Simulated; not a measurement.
An input:

```yaml
crystal:
  lattice:
    - [2.7175247593, 0.0, 0.0]
    - [-1.3587623796, 2.353445477, 0.0]
    - [0.0, 0.0, 4.2844606214]
  atoms:
    - { symbol: Os, position: [0.3333333333, 0.6666666667, 0.25] }
    - { symbol: Os, position: [0.6666666667, 0.3333333333, 0.75] }
hamiltonian:
  xc: lda
  pseudopotentials:
    kind: paw
    paw:
      Os: "pseudopotentials/Os.paw"
basis:
  ecutwfc: 250
  fft_grid_basis: typed
kpoints:
  mp_grid: { grid: [13, 13, 8], shift: [0, 0, 0] }
magnetization:
  spin_polarized: false
scf:
  occupations: { method: fermi_dirac, width: 0.1 }
  lower_state_search: "off"
output:
  stress: true
```

and its output:

```
Warning: basis.ecutwfc = 250 eV is below the records' recommended 420 eV, and the density's cutoff is lower with it unless basis.ecutrho_ratio is high enough to keep the records' density cutoff: compare with a run at a higher cutoff
Warning: the record states the generating functional pbe (its physics header spells it `PBE`), which answers neither for hamiltonian.xc's functional nor for the lda family's — results may be inconsistent (PPs are generated against a specific XC)
Engine: dft, aarch64-unknown-linux-gnu
Pseudopotentials: kind: paw
Pseudopotential: Os, paw, valence charge 16, recommended cutoff 420 eV (normal) 
Functional definition: SPW92
  exchange = slater_x
  correlation = pw_c
Crystal: 2 atoms, lattice volume = 27.401 Å³
Basis set: ecut = 250 eV, 251 PW (Γ)
Bands: 20, of which v1, the nominal top of the filled ones, is band 16 counted from 1 (15 counted from 0)
Symmetry: 24 space group operations
Space group: P63/mmc (ITA 194), of the structure as read, at distance tolerance 3.0e-5 Å
k-points: 105 of 1352
Non-local potential: Os, projectors of the file, l = 0: 3, l = 1: 2, l = 2: 2, l = 3: 1
PAW form: soft (Blöchl's): semilocal exchange-correlation on the pseudo side does not see the compensation charge
PAW frozen core: Os, regenerated for the run's functional, and the local potential with it (the file was generated under x = pbe(κ = 0.804, μ = 0.2195149727645171), c = pbe(β = 0.06672455060314922))
PAW one-centre angular grid: Os, 590 points (default); XC on 64 Gauss nodes
Initial density: superposition of atomic densities (neutral atoms: chi_scale 0, normalization atom), corrected by the library's trained network
Initial wavefunctions: pseudopotential atomic-orbital guess
Functional: x = slater, c = lda
SCF iter   1: F=—  HF=-22234.725864 eV  |F-HF|=—  |Δ(HF+E_count)|=         —  Δρ=3.46e-2  dr2=1.47e-1  ethr=1.77e-3  ⟨swp⟩=4.8  Hψ=8421  notcnv=0
SCF iter   2: F=—  HF=-22234.667879 eV  |F-HF|=—  |Δ(HF+E_count)|=   5.80e-2  Δρ=1.78e-2  dr2=3.61e-2  ethr=4.61e-4  ⟨swp⟩=3.0  Hψ=4342  notcnv=0
SCF iter   3: F=—  HF=-22234.651450 eV  |F-HF|=—  |Δ(HF+E_count)|=   1.64e-2  Δρ=7.38e-4  dr2=3.61e-5  ethr=1.13e-4  ⟨swp⟩=2.0  Hψ=4154  notcnv=0
SCF iter   4: F=—  HF=-22234.651511 eV  |F-HF|=—  |Δ(HF+E_count)|=   6.03e-5  Δρ=4.84e-5  dr2=4.04e-7  ethr=1.13e-7  ⟨swp⟩=2.0  Hψ=3637  notcnv=0
iter 5 did not close the SCF: its close was put off for the readings that it lacked (scf_convergence_deferred on its scf_iter line)
SCF iter   5: F=-22234.651511 eV  HF=-22234.651511 eV  |F-HF|=9.98e-9  |Δ(HF+E_count)|=   8.07e-8  Δρ=8.92e-6  dr2=1.34e-8  ethr=1.26e-9  ⟨swp⟩=2.0  Hψ=2996  notcnv=0
SCF iter   6: F=-22234.651511 eV  HF=-22234.651511 eV  |F-HF|=2.73e-10  |Δ(HF+E_count)|=   6.13e-9  Δρ=1.42e-6  dr2=3.51e-10  ethr=4.18e-11  ⟨swp⟩=1.5  Hψ=6039  notcnv=0
SCF 1 converged in 6 iterations: F = -22234.651511 eV  dr2 = 3.51e-10
SCF converged after 6 iterations
Free energy (F): -22234.651511 eV
Harris-Foulkes:  -22234.651511 eV  (|F-HF|=2.73e-10)
Internal energy: -22234.613060 eV  (E = F + TS)
E sigma→0 (E₀):  -22234.632285 eV
Entropy (-TS):   -0.038450 eV (-19.225 meV/atom)
Fermi energy:    26.390601 eV
--- Per-component energies (eV) ---
  E_band       = -127.879465
  E_kinetic    = 1127.952475
  E_local      = -1531.281933  (includes V_loc(G=0)·N_el)
  E_nonlocal   = 6.834637
  E_hartree    = 633.774336
  E_xc         = -531.405246
  E_vxc        = -569.638174  (∫ρ·V_xc dr)
  E_paw        = -17492.647287  (= ΣΔE_a)
  E_vpaw       = -429.300346  (= ΣTr[D̂ρ^β])
  E_aug_tail   = 0.005166  (compensation charges beyond the density's cutoff)
  E_ewald      = -4448.570677
  E_core_change = 0.725468  (= ΣΔE_core)
  E_smearing   = -0.038450  (= −TS)
  E_closure    = 0.000000  (closes the sum)
  Σ components = -22234.651511   (vs F -22234.651511, Δ=0.00e0)
--- Stress (GPa, compression-positive) ---
        5.323964       0.000000       0.000000
        0.000000       5.323964       0.000000
        0.000000       0.000000       6.460971
  P = ⅓ Tr σ = 5.7030 GPa (57.030 kbar)
```

Command:

```sh
dft run input.yaml --threads 2 --pin off --max-ram 5120MiB --backend cpu --events-out ev --progress --plain --runs-dir out
```

On 2 threads of Arm Neoverse V2 (shared host) this took about 0.79 s of wall time and 1.4 s of CPU time, with 0.28 GiB at the peak.
